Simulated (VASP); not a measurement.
# SiC (Moissanite): which input changes matter

Aim: change the input of a sound run on SiC (Moissanite) piece by piece and see what each change does. All runs use LDA. The start is a cell from a database of measured crystal structures.

Program: VASP 6.6.1. Level of theory: LDA; plane waves and PAW (Si, C). Results are calculated unless marked as measured.

### 1. The starting structure

Symmetry: P6_3mc, No. 186, hexagonal system. Conventional cell: a = 3.076 Å, b = 3.076 Å, c = 5.048 Å, α = 90.00°, β = 90.00°, γ = 120.00°. Si has 4 C at 1.87 to 1.94 Å nearest. Nearest to C lie 4 Si at 1.87 to 1.94 Å. Farther neighbours are not listed.

### 2. Reference run

A single point writes out density, ELF and potential. LDA, the lowest rung, knows the local density alone.

INCAR

```
SYSTEM = SiC
PREC = Accurate
ENCUT = 520
EDIFF = 1E-06
NELM = 100
ISMEAR = -1
SIGMA = 0.05
LREAL = .FALSE.
ALGO = Normal
GGA = CA
NBANDS = 14
LORBIT = 11
LWAVE = .FALSE.
LCHARG = .TRUE.
ISIF = 2
LELF = .TRUE.
LVHAR = .TRUE.
```

POSCAR

```
SiC
1.0
    3.0760000000      0.0000000000      0.0000000000
   -1.5380000000      2.6638941420      0.0000000000
    0.0000000000      0.0000000000      5.0480000000
Si C
2 2
Direct
    0.3333333333      0.6666666667      0.0000000000
    0.6666666667      0.3333333333      0.5000000000
    0.3333333333      0.6666666667      0.3850000000
    0.6666666667      0.3333333333      0.8850000000
```

KPOINTS

```
Automatic mesh
0
Gamma
7 7 4
0 0 0
```

PAW data sets: Si and C (LDA family, release 64).

The run is started by

```console
$ mpirun -np 4 vasp_std
```

What it wrote:

```text
[banner, memory and clock lines left out]
running    4 mpi-ranks, on    1 nodes
 distrk:  each k-point on    4 cores,    1 groups
 distr:  one band on    1 cores,    4 groups

 POSCAR found type information on POSCAR SiC
 POSCAR found :  2 types and       4 ions
 LDA part: xc-table for (Slater(with rela. corr.)+CA(PZ))
 , standard interpolation
|                                                                             |
|           W    W    AA    RRRRR   N    N  II  N    N   GGGG   !!!           |
|           W    W   A  A   R    R  NN   N  II  NN   N  G    G  !!!           |
|           W    W  A    A  R    R  N N  N  II  N N  N  G       !!!           |
|           W WW W  AAAAAA  RRRRR   N  N N  II  N  N N  G  GGG   !            |
|           WW  WW  A    A  R   R   N   NN  II  N   NN  G    G                |
|           W    W  A    A  R    R  N    N  II  N    N   GGGG   !!!           |
|                                                                             |
|     The number of bands has been changed from the values supplied in        |
|     The orbitals not found in the WAVECAR file will be initialized with     |
|     random numbers, which is usually adequate. For correlated               |
|     calculations, however, you should redo the groundstate calculation.     |
|     I found NBANDS = 14. Now, NBANDS = 16.                                  |
|                                                                             |

 POSCAR, INCAR and KPOINTS ok, starting setup
 FFT: planning ... GRIDC
 FFT: planning ... GRID_SOFT
 FFT: planning ... GRID
 WAVECAR not read
 entering main loop
       N       E                     dE             d eps       ncg     rms          rms(c)
DAV:   1     0.216555977156E+02    0.21656E+02   -0.71428E+03   768   0.894E+02
DAV:   2    -0.348307705788E+02   -0.56486E+02   -0.51591E+02  1088   0.157E+02
DAV:   3    -0.373184945204E+02   -0.24877E+01   -0.24778E+01  1016   0.300E+01
DAV:   4    -0.373382453934E+02   -0.19751E-01   -0.19748E-01   936   0.336E+00
DAV:   5    -0.373384500312E+02   -0.20464E-03   -0.20464E-03   976   0.320E-01    0.129E+01
DAV:   6    -0.333779845614E+02    0.39605E+01   -0.70875E+00   976   0.164E+01    0.590E+00
DAV:   7    -0.332753017669E+02    0.10268E+00   -0.11610E+00  1064   0.632E+00    0.245E+00
DAV:   8    -0.332352197579E+02    0.40082E-01   -0.61261E-02   864   0.149E+00    0.699E-01
DAV:   9    -0.332295995222E+02    0.56202E-02   -0.76503E-03   984   0.602E-01    0.112E-01
DAV:  10    -0.332296679250E+02   -0.68403E-04   -0.60183E-04   880   0.150E-01    0.625E-02
DAV:  11    -0.332296732390E+02   -0.53140E-05   -0.22218E-05  1000   0.341E-02    0.162E-02
DAV:  12    -0.332296723927E+02    0.84634E-06   -0.53379E-06   984   0.143E-02
   1 F= -.33229672E+02 E0= -.33229672E+02  d E =-.645004E-10
```

The job ended after 2.8 s (4 MPI ranks of AMD EPYC 9R45, shared host; peak memory 0.35 GiB; 8.8 s of CPU time).

The logs omit lines about the potential files and the build; timing stands in the text.

Parts of OUTCAR (step 2):

```text
ion  position               nearest neighbor table
   1  0.333  0.667  0.000-   4 1.87   4 1.87   4 1.87   3 1.94   2 3.09   2 3.09   2 3.09   2 3.09
                             2 3.09   2 3.09
   2  0.667  0.333  0.500-   3 1.87   3 1.87   3 1.87   4 1.94   1 3.09   1 3.09   1 3.09   1 3.09
                             1 3.09   1 3.09
   3  0.333  0.667  0.385-   2 1.87   2 1.87   2 1.87   1 1.94
   4  0.667  0.333  0.885-   1 1.87   1 1.87   1 1.87   2 1.94

  LATTYP: Found a hexagonal cell.
 ALAT       =     3.0760000000
 C/A-ratio  =     1.6410923277

 Subroutine GETGRP returns: Found 12 space group operations
 (whereof  6 operations were pure point group operations)

The static configuration has the point symmetry C_3v.
 The point group associated with its full space group is C_6v.

 Found     24 irreducible k-points:

   k-points           NKPTS =     24   k-points in BZ     NKDIM =     24   number of bands    NBANDS=     16

   dimension x,y,z NGX =    24 NGY =   24 NGZ =   40
   dimension x,y,z NGXF=    48 NGYF=   48 NGZF=   80

   ENCUT  =  520.0 eV  38.22 Ry    6.18 a.u.   5.72  5.72  9.39*2*pi/ulx,y,z

   NELECT =      16.0000    total number of electrons

 k-points in reciprocal lattice and weights: Automatic mesh
   0.00000000  0.00000000  0.00000000       0.005
   0.14285714 -0.00000000  0.00000000       0.031
   0.28571429  0.00000000  0.00000000       0.031
   0.42857143 -0.00000000  0.00000000       0.031
   0.14285714  0.14285714  0.00000000       0.031
   0.28571429  0.14285714  0.00000000       0.061
   0.42857143  0.14285714  0.00000000       0.031
   0.28571429  0.28571429  0.00000000       0.031
   0.00000000  0.00000000  0.25000000       0.010
[...]
0.42857143  0.14285714  0.50000000       0.031
   0.28571429  0.28571429  0.50000000       0.031

 average (electrostatic) potential at core
       1 -81.9380       2 -81.9380       3 -49.0029       4 -49.0029

 E-fermi :   9.3067

 k-point     1 :       0.0000    0.0000    0.0000
  band No.  band energies     occupation
    ...
      4       6.8089      2.00000
      5       6.8089      2.00000
      6       8.0883      2.00000
      7       8.0883      2.00000
      8       8.3605      2.00000
      9      12.9464      0.00000
     10      14.3968      0.00000
     11      14.7565      0.00000
     12      14.7565      0.00000
     13      15.8218      0.00000
    ...

 k-point     2 :       0.1429   -0.0000    0.0000
  band No.  band energies     occupation
    ...
      4       5.1137      2.00000
      5       6.2735      2.00000
      6       6.9057      2.00000
      7       7.8700      2.00000
      8       8.0967      2.00000
      9      13.1944      0.00000
     10      14.6818      0.00000
     11      15.0671      0.00000
     12      15.4666      0.00000
     13      15.5804      0.00000
    ...

 k-point     3 :       0.2857    0.0000    0.0000
  band No.  band energies     occupation
    ...
      4       2.4190      2.00000
      5       4.5704      2.00000
      6       5.4127      2.00000
      7       7.0976      2.00000
      8       7.3294      2.00000
      9      11.8260      0.00000
     10      13.5626      0.00000
     11      15.3559      0.00000
     12      15.9162      0.00000
     13      16.3383      0.00000
    ...

  Total       -0.5566237     -0.5566237     -1.6733558      0.0000000      0.0000000      0.0000000
  in kB      -21.5600441    -21.5600441    -64.8151064      0.0000000      0.0000000      0.0000000
  external PRESSURE =     -35.9783982 kB  Pullay stress =       0.0000000 kB

  energy-cutoff  :      520.00
  volume of cell :       41.36
      direct lattice vectors                 reciprocal lattice vectors
     3.076000000  0.000000000  0.000000000     0.325097529  0.187695146  0.000000000
    -1.538000000  2.663894142  0.000000000     0.000000000  0.375390292  0.000000000
     0.000000000  0.000000000  5.048000000     0.000000000  0.000000000  0.198098257

 POSITION                                       TOTAL-FORCE (eV/Angst)
 -----------------------------------------------------------------------------------
     -0.00000      1.77593      0.00000         0.000000      0.000000      0.730973
      1.53800      0.88796      2.52400        -0.000000      0.000000      0.730973
     -0.00000      1.77593      1.94348         0.000000      0.000000     -0.730973
      1.53800      0.88796      4.46748        -0.000000     -0.000000     -0.730973
 -----------------------------------------------------------------------------------
    total drift:                                0.000000      0.000000     -0.000214

  FREE ENERGIE OF THE ION-ELECTRON SYSTEM (eV)
  ---------------------------------------------------
  free  energy   TOTEN  =       -33.2296723927 eV

  energy  without entropy=      -33.2296723926  energy(sigma->0) =      -33.22967239

 total charge
# of ion       s       p       d       tot
------------------------------------------
    1        0.714   0.978   0.000   1.692
    2        0.714   0.978   0.000   1.692
    3        0.829   1.714   0.000   2.543
    4        0.829   1.714   0.000   2.543
--------------------------------------------------
tot          3.085   5.384   0.000   8.470

[... 3 further parts left out ...]
```

The gap is read on the k-mesh alone, so it is an upper bound where the band edges lie off the mesh. At this level the cell is under a tension of 3.6 GPa, so at these settings it is away from equilibrium.

A gap read on the k-mesh alone can miss the band edges.

This step gave:

```
SCF cycles                     : 12
electrons                      : 16
bands                          : 16
irreducible k-points           : 24
symmetry operations            : 12
free energy (TOTEN)            : -33.23 eV
Fermi energy                   : 9.307 eV
pressure                       : -3.598 GPa
metallic                       : no
valence top at k               : 0, 0, 0
conduction bottom at k         : 0.2857, 0.2857, 0
least direct gap at k          : 0.4286, 0, 0
gap on the k-mesh              : 2.512 eV
least direct gap on the k-mesh : 4.033 eV
```

Force by atom:

| atom | x (eV/Å) | y (eV/Å) | z (eV/Å) | size |
| --- | --- | --- | --- | --- |
| Si1 | 0.000 | 0.000 | 0.731 | 0.731 |
| Si2 | 0.000 | 0.000 | 0.731 | 0.731 |
| C3 | 0.000 | 0.000 | -0.731 | 0.731 |
| C4 | 0.000 | 0.000 | -0.731 | 0.731 |

Electrostatic potential energy in the ac plane at fractional y = 0.333, with atoms of Si and C within 0.2 Å of it. With pseudopotentials it is smooth inside the atoms' cores, unlike the true potential.

Values in eV, 22 rows by 16 columns, each cell a mean:
```
 -6  -8 -10 -11  -9  -6  -6  -7 -19 -40 -47 -47 -45 -26  -8  -5
 -5  -5  -7  -7  -6  -5  -5 -10 -34 -48 -32 -28 -45 -42 -15  -5
 -3  -3  -4  -4  -3  -3  -4  -9 -34 -47 -29 -24 -44 -43 -15  -4
 -1  -1  -1  -1  -1  -1  -2  -6 -22 -42 -44 -43 -45 -29  -9  -3
  1   1   1   1   1   1   0  -3  -8 -19 -29 -30 -23 -11  -4  -1
  1   1   1   1   1   1   0  -1  -4  -6  -8  -9  -7  -4  -2   0
  0   1   1   1   1   0  -1  -3  -5  -8 -10 -11  -9  -6  -4  -1
 -2   0   1   1   1  -1  -4  -7 -14 -23 -31 -32 -26 -16  -9  -5
 -4  -1   1   1   0  -3  -6 -15 -33 -54 -67 -69 -59 -40 -19  -8
 -5  -2   0   0  -1  -4  -9 -26 -54 -79 -84 -84 -81 -64 -34 -12
 -6  -2  -1  -1  -2  -5 -10 -32 -65 -84 -84 -84 -84 -75 -42 -15
 -6  -3  -2  -2  -2  -5  -9 -26 -56 -82 -84 -84 -83 -66 -35 -13
 -4  -3  -2  -2  -3  -4  -7 -15 -36 -58 -73 -75 -64 -44 -21  -8
 -3  -2  -2  -2  -2  -2  -4  -8 -16 -28 -37 -39 -32 -19  -9  -5
 -1  -1  -1  -1  -1  -1  -2  -4  -6 -10 -13 -13 -11  -7  -4  -2
  1   1   0   0   0   0   0  -1  -2  -3  -4  -5  -4  -3  -1   0
  1   1   1   0   1   1   1   1   0   0   0  -1   0   0   1   1
  0  -1  -1  -1  -1   0   0   1   1   1   1   1   1   1   1   1
 -2  -3  -4  -4  -3  -2  -1   0   1   1   1   1   1   1   1   0
 -4  -6  -7  -7  -6  -5  -2  -1   0   0   0   0   0   0   0  -2
 -5  -8 -10 -11  -9  -7  -4  -2  -2  -2  -3  -3  -3  -2  -2  -3
 -6  -9 -12 -13 -11  -8  -5  -4  -6 -12 -20 -22 -15  -7  -4  -4
```
Columns run along a (3.1 Å; values clipped at the 3rd and 97th percentile), rows up along c (5.0 Å). Atoms in or near the plane, at fractional coordinates: Si at (0.67, 0.50), C at (0.67, 0.88).

ELF in the ac plane at fractional y = 0.333, with atoms of Si and C within 0.2 Å of it. It is the smooth field of the valence electrons, not physical close to the nuclei.

Ten even steps from '_' (0.01) to '@' (0.92):
```
%%**====**%%@@@@%%##++==**%%@@@@
%%**====**%%@@@@%%++..__--##%%@@
%%**==--++##%%%%##--____..**%%%%
##++----==**%%%%##==....--**%%%%
**--::::--++########++++**######
==::....::--**##%%%%@@@@%%%%##**
--..____..::++##%%@@@@@@@@%%##++
::..______::==**%%@@@@@@@@%%##==
::..____....--++##@@@@@@@@%%**==
::::....::::--==++**%%%%##++==--
====----========--------------==
****++++******++--..______::==**
%%############**==..______--**##
%%%%######%%%%##++::____..==##%%
%%%%######%%%%%%**--....::++##%%
%%##########%%##**==::..--++##%%
##********####**++==::::--++**##
************++++==--::::::--==++
==++++++++====--::::......::----
--==++++==--::....________....::
::--====----::..____________....
::--------::::..................
::::::------------------------::
==--::::--==++++++++++++++++++++
**==----==**####################
%%**==--++##%%%%%%%%######%%%%%%
```
Columns run along a (3.1 Å), rows up along c (5.0 Å). Atoms in or near the plane, at fractional coordinates: Si at (0.67, 0.50), C at (0.67, 0.88).

Valence density in the ac plane at fractional y = 0.333, with atoms of Si and C within 0.2 Å of it. It is the smooth field of the valence electrons, not physical close to the nuclei.

Ten even steps from '_' (-0.2 e/Å³) to '@' (1.8 e/Å³):
```
--::::::::--==++**%%@@@@%%##++==
--::::::::--==**%%@@@@@@@@%%**==
--::::::::--==++%%@@@@%%@@@@**==
::::::..::::--++##@@@@@@@@%%++==
::........::--==**%%@@@@%%**==--
::..........::--==**####**++--::
............::::--==++++++==--::
..............::--========--::::
..............::----====----::::
............::::::--------::::::
::........::::::::::::::::::::::
::::::::::::::::::..____..::::::
--::::::::------::..______::----
----------------::..____..::----
------------------::....::::----
------------------::::::::::----
::----------::::::::::::::::::::
::::::::::::::::::::......::::::
::::::::::::....................
....::::........................
................................
................................
................................
::::....::::::::::::::::::::::::
::::::::::::::------======----::
--::::::::::--==++********++==--
```
Columns run along a (3.1 Å), rows up along c (5.0 Å). Atoms in or near the plane, at fractional coordinates: Si at (0.67, 0.50), C at (0.67, 0.88).

The pressure is -3.60 GPa and the largest force 0.731 eV/Å, so the cell is not at a minimum at these settings.

### 3. A single point (LDA), changed input

A single point gives energy, forces and stress at these settings. Some settings are moved from the usual, to see what they do.

INCAR

```
SYSTEM = SiC
PREC = Accurate
ENCUT = 520
EDIFF = 1E-06
NELM = 100
ISMEAR = 0
SIGMA = 0.3
LREAL = .FALSE.
ALGO = Normal
GGA = CA
NBANDS = 14
LORBIT = 11
LWAVE = .FALSE.
LCHARG = .FALSE.
KPAR = 4
ISIF = 2
```

POSCAR is that of step 2.

KPOINTS

```
Automatic mesh
0
Gamma
2 2 1
0 0 0
```

The run is started by

```console
$ mpirun -np 4 vasp_std
```

What it wrote:

```text
[banner, memory and clock lines left out]
running    4 mpi-ranks, on    1 nodes
 distrk:  each k-point on    1 cores,    4 groups
 distr:  one band on    1 cores,    1 groups

 POSCAR found type information on POSCAR SiC
 POSCAR found :  2 types and       4 ions
 LDA part: xc-table for (Slater(with rela. corr.)+CA(PZ))
 , standard interpolation
 POSCAR, INCAR and KPOINTS ok, starting setup
 FFT: planning ... GRIDC
 FFT: planning ... GRID_SOFT
 FFT: planning ... GRID
 WAVECAR not read
 entering main loop
       N       E                     dE             d eps       ncg     rms          rms(c)
DAV:   1     0.186791421812E+02    0.18679E+02   -0.70244E+03    56   0.100E+03
DAV:   2    -0.339799394156E+02   -0.52659E+02   -0.48577E+02    76   0.163E+02
DAV:   3    -0.363441750490E+02   -0.23642E+01   -0.23578E+01    80   0.322E+01
DAV:   4    -0.363684731831E+02   -0.24298E-01   -0.24295E-01    56   0.391E+00
DAV:   5    -0.363688464209E+02   -0.37324E-03   -0.37315E-03    80   0.445E-01    0.134E+01
DAV:   6    -0.319091559792E+02    0.44597E+01   -0.10387E+01    62   0.197E+01    0.615E+00
DAV:   7    -0.317444708265E+02    0.16469E+00   -0.12917E+00    82   0.716E+00    0.258E+00
DAV:   8    -0.317032402415E+02    0.41231E-01   -0.10861E-01    56   0.174E+00    0.764E-01
DAV:   9    -0.316991090210E+02    0.41312E-02   -0.57131E-03    80   0.582E-01    0.127E-01
DAV:  10    -0.316990830283E+02    0.25993E-04   -0.48171E-04    62   0.138E-01    0.727E-02
DAV:  11    -0.316990762701E+02    0.67582E-05   -0.92035E-05    74   0.571E-02    0.197E-02
DAV:  12    -0.316990726504E+02    0.36196E-05   -0.10010E-05    74   0.203E-02    0.741E-03
DAV:  13    -0.316990726071E+02    0.43362E-07   -0.27103E-07    46   0.392E-03
   1 F= -.31699073E+02 E0= -.31699073E+02  d E =-.200796E-07
```

The job ended after 1.2 s (4 MPI ranks; peak memory 0.4 GiB; 2.4 s of CPU time).

Parts of OUTCAR (step 3):

```text
 Found      2 irreducible k-points:

   k-points           NKPTS =      2   k-points in BZ     NKDIM =      2   number of bands    NBANDS=     14

   NELECT =      16.0000    total number of electrons

 E-fermi :   9.6379

 k-point     1 :       0.0000    0.0000    0.0000
  band No.  band energies     occupation
    ...
      4       6.9792      2.00000
      5       6.9792      2.00000
      6       8.2923      2.00000
      7       8.2923      2.00000
      8       8.4649      2.00000
      9      12.9737      0.00000
     10      14.4927      0.00000
     11      14.7554      0.00000
     12      14.7554      0.00000
     13      15.8385      0.00000
    ...

 k-point     2 :       0.5000    0.0000    0.0000
  band No.  band energies     occupation
    ...
      4       1.9352      2.00000
      5       2.9581      2.00000
      6       4.9468      2.00000
      7       5.1183      2.00000
      8       7.0505      2.00000
      9      10.8504      0.00000
     10      12.5087      0.00000
     11      15.1031      0.00000
     12      15.4756      0.00000
     13      17.9517      0.00000
    ...

  Total        1.1054715      1.1054715     -5.4176505      0.0000000      0.0000000      0.0000000
  in kB       42.8188982     42.8188982   -209.8451467      0.0000000      0.0000000      0.0000000
  external PRESSURE =     -41.4024501 kB  Pullay stress =       0.0000000 kB

 POSITION                                       TOTAL-FORCE (eV/Angst)
 -----------------------------------------------------------------------------------
     -0.00000      1.77593      0.00000         0.000000     -0.000000     -0.270677
      1.53800      0.88796      2.52400        -0.000000      0.000000     -0.270677
     -0.00000      1.77593      1.94348        -0.000000      0.000000      0.270677
      1.53800      0.88796      4.46748         0.000000     -0.000000      0.270677
 -----------------------------------------------------------------------------------
    total drift:                               -0.000000      0.000000     -0.000445

  FREE ENERGIE OF THE ION-ELECTRON SYSTEM (eV)
  ---------------------------------------------------
  free  energy   TOTEN  =       -31.6990726071 eV

  energy  without entropy=      -31.6990725870  energy(sigma->0) =      -31.69907260

 total charge
# of ion       s       p       d       tot
------------------------------------------
    1        0.691   0.973   0.000   1.664
    2        0.691   0.973   0.000   1.664
    3        0.782   1.784   0.000   2.567
    4        0.782   1.784   0.000   2.567
--------------------------------------------------
tot          2.947   5.516   0.000   8.462

[... 7 parts as in an earlier step ...]

[... 2 further parts left out ...]
```

The run converged; its settings lie outside those of the reference runs, so its numbers are set aside.

Against the sound run on this cell (reference run) the energy at zero smearing moves by +382.6 meV an atom and the pressure by -0.54 GPa.

Settings moved from the usual: ISMEAR = 0, SIGMA = 0.3 and k-mesh = 2×2×1.

The mesh holds 2 irreducible points against 24.

(Part 1 of 3 ends here.)

[Lines on the potential files, build, host, timing and source positions are cut from VASP's logs without a mark.]

[Logs are printed without paths, hosts, clocks, repeated set-up lines and the standing remarks that a program may print on its own settings, such as how far it seeks lower states.]

[Hosts, paths, dates, database ids (printed as entryN), source tags and the programs' standing remarks are cut or masked in the printed files.]

[A measured line is paired with the nearest computed mode of its activity, which favours agreement.]

[In band tables of VASP the shares of atoms and orbitals are scaled to a sum of 1 inside the atoms' spheres.]
